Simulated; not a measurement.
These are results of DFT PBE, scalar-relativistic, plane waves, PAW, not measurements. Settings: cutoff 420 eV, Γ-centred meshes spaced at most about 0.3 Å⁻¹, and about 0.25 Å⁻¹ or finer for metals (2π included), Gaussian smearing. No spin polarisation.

These are static total energies at zero pressure.

Two forms of ZnSi3N were relaxed alike.

A.

```
Zn Si N
1.0
     2.56178   -5.10196    0.00000
     2.56178    5.10196    0.00000
     0.00000    0.00000    3.26446
Zn Si N
1 3 1
Direct
  0.00000 0.00000 0.00000
  0.76382 0.23618 0.00000
  0.23618 0.76382 0.00000
  0.50000 0.50000 0.00000
  0.50000 0.50000 0.50000
```

B.

```
Zn Si N
1.0
     3.92854    0.00000    0.00000
     0.00000    3.92854    0.00000
     0.00000    0.00000    5.67702
Zn Si N
1 3 1
Direct
  0.00000 0.00000 0.09769
  0.00000 0.00000 0.51921
  0.50000 0.00000 0.76987
  0.00000 0.50000 0.76987
  0.50000 0.50000 0.78736
```

**Question.** Which form is favoured at zero pressure, and by what margin per atom?

**Answer.** B is lower, by 138 meV/atom. A has space group Cmmm (No. 65), 17.1 Å³/atom and no gap on its mesh; B has space group P4mm (No. 99), 17.5 Å³/atom and no gap. Counting Si or Zn atoms around N (for each partner element, those within 1.25 times its shortest distance or 1.15 times the sum of covalent radii, where it is the nearest in units of that sum or under 1.3), A has N 2 and B has N 4. B holds Si–Si nets (shortest 2.43 Å); in A the shortest Si–Si distance is 2.58 Å, near bonding range too. Even the lower one lies +0.50 eV/atom against the reference forms of the elements (uncorrected), so neither is stable at this level. In A, Zn is surrounded by 2 Si at 2.41 Å and 2 Si at 2.56 Å; Si on a site of symmetry m2m is surrounded by 1 Zn at 2.41 Å and 3 Si at 2.58–2.69 Å; N has 2 Si at 1.63 Å; 1 more site not described. In B, Zn is surrounded by 1 Si at 2.39 Å and 4 Si at 2.71 Å; Si on a site of symmetry 4mm has 1 Zn at 2.39 Å and 4 Si at 2.43 Å; N is surrounded by 4 Si at 1.97 Å; 1 more site not described. Both come from invented guesses. The lowest form computed isn't among them: it has space group R3m (No. 160), 14.5 Å³/atom and lies 0.30 eV/atom below the best shown.

Cells relaxed within their symmetry can be saddle points. Some types were kept out of the candidates beforehand, so the set may lack a known form.
